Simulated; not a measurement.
Molecular dynamics on a 2×2×1 supercell (16 atoms) of MgS (NiAs type), relaxed with r2SCAN. Forces come from PBEsol in a plane-wave code: a Nosé-Hoover thermostat at fixed volume, 600 K, steps of 2 fs. Spin polarisation is off, nuclei are classical, and the run is far too short for thermal averages. The structure comes from a prototype and may be hypothetical.

```yaml
crystal:
  lattice:
    - [7.2908696108, 1.0e-10, 0.0]
    - [-3.6454348054, 6.3140782986, 0.0]
    - [0.0, 0.0, 6.1473560943]
  atoms:
    - { symbol: Mg, position: [0.0, 0.0, 0.0] }
    - { symbol: Mg, position: [0.0, 0.0, 0.5] }
    - { symbol: S, position: [0.1666666667, 0.3333333333, 0.25] }
    - { symbol: S, position: [0.3333333333, 0.1666666667, 0.75] }
    - { symbol: Mg, position: [0.0, 0.5, 0.0] }
    - { symbol: Mg, position: [0.0, 0.5, 0.5] }
    - { symbol: S, position: [0.1666666667, 0.8333333333, 0.25] }
    - { symbol: S, position: [0.3333333333, 0.6666666667, 0.75] }
    - { symbol: Mg, position: [0.5, 0.0, 0.0] }
    - { symbol: Mg, position: [0.5, 0.0, 0.5] }
    - { symbol: S, position: [0.6666666667, 0.3333333333, 0.25] }
    - { symbol: S, position: [0.8333333333, 0.1666666667, 0.75] }
    - { symbol: Mg, position: [0.5, 0.5, 0.0] }
    - { symbol: Mg, position: [0.5, 0.5, 0.5] }
    - { symbol: S, position: [0.6666666667, 0.8333333333, 0.25] }
    - { symbol: S, position: [0.8333333333, 0.6666666667, 0.75] }
kpoints:
  mp_grid: { grid: [3, 3, 3] }
hamiltonian:
  xc: pbesol
scf:
  occupations: { method: fermi_dirac, width: 0.052 }
md:
  ensemble: nvt_nose_hoover
  temperature: 600
  timestep: 2.0
  n_steps: 20
  initial_velocities: maxwell_boltzmann
  seed: 9916
```

Run as `dft run input.yaml --threads 4 --pin off --max-ram 3686MiB --backend cpu --events-out ev --progress --plain --runs-dir out`. Wall time 120 s on 4 threads of Arm Neoverse V1, on a shared host, load about 1.0 per core; peak host memory 0.96 GiB.

| step | t (fs) | T (K) | free energy F from step 0 (meV/atom) | kinetic energy (meV/atom) | largest force (eV/Å) |
| --- | --- | --- | --- | --- | --- |
| 0 | 0 | 600 | 0.0 | 72.7 | 0.00 |
| 1 | 2 | 595 | 0.6 | 72.1 | 0.17 |
| 2 | 4 | 581 | 2.3 | 70.5 | 0.35 |
| 3 | 6 | 559 | 5.0 | 67.7 | 0.54 |
| 4 | 8 | 528 | 8.7 | 64.0 | 0.73 |
| 5 | 10 | 491 | 13.3 | 59.5 | 0.92 |
| 6 | 12 | 448 | 18.5 | 54.3 | 1.11 |
| 7 | 14 | 402 | 24.2 | 48.7 | 1.29 |
| 8 | 16 | 353 | 30.1 | 42.8 | 1.47 |
| 9 | 18 | 305 | 35.9 | 37.0 | 1.63 |
| 10 | 20 | 260 | 41.5 | 31.5 | 1.77 |
| 11 | 22 | 219 | 46.6 | 26.5 | 1.88 |
| 12 | 24 | 184 | 50.9 | 22.3 | 1.96 |
| 13 | 26 | 156 | 54.3 | 18.9 | 2.00 |
| 14 | 28 | 137 | 56.7 | 16.6 | 2.00 |
| 15 | 30 | 126 | 58.1 | 15.3 | 1.96 |
| 16 | 32 | 124 | 58.4 | 15.0 | 1.89 |
| 17 | 34 | 128 | 57.9 | 15.6 | 1.79 |
| 18 | 36 | 139 | 56.7 | 16.9 | 1.66 |
| 19 | 38 | 154 | 55.0 | 18.7 | 1.51 |
| 20 | 40 | 172 | 52.9 | 20.9 | 1.36 |

The temperature starts at 600 K, is lowest at step 16 (124 K, 32 fs) and ends at 172 K. The thermostat hasn't had time to restore it. The atoms start on their lattice sites with kinetic energy alone, so much of it first passes into potential energy. By the last step the atoms have moved 0.17 Å in the root mean square, the drift of the whole cell taken out, 0.32 Å at most.

Positions (Å) and forces (eV/Å) at step 20:
```
Mg   0.017  -0.047   0.043     0.041  -0.135  -0.206
Mg   0.026  -0.140   3.099    -0.114   0.651  -0.188
S    0.088   1.937   1.456    -0.395   0.470   0.265
S    1.911   1.121   4.600    -0.607  -0.243   0.034
Mg  -1.547   3.267   0.123    -0.586  -0.645  -0.347
Mg  -2.032   3.157   3.241     0.384  -0.321  -0.593
S   -1.814   5.167   1.573     0.291   0.663   0.084
S   -0.056   4.167   4.446     0.105   0.371   0.650
Mg   3.618   0.178   0.112     0.216  -0.592  -0.327
Mg   3.636   0.156   3.167     0.174  -0.515  -0.451
S    3.581   2.155   1.477     0.580   0.186   0.521
S    5.484   1.023   4.622     0.061   0.173   0.151
Mg   1.776   3.241  -0.146     0.131  -0.173   0.260
Mg   1.679   3.158   2.949     0.270  -0.463   0.302
S    1.851   5.121   1.580    -0.442   1.143  -0.582
S    3.627   4.305   4.616    -0.108  -0.570   0.427
```
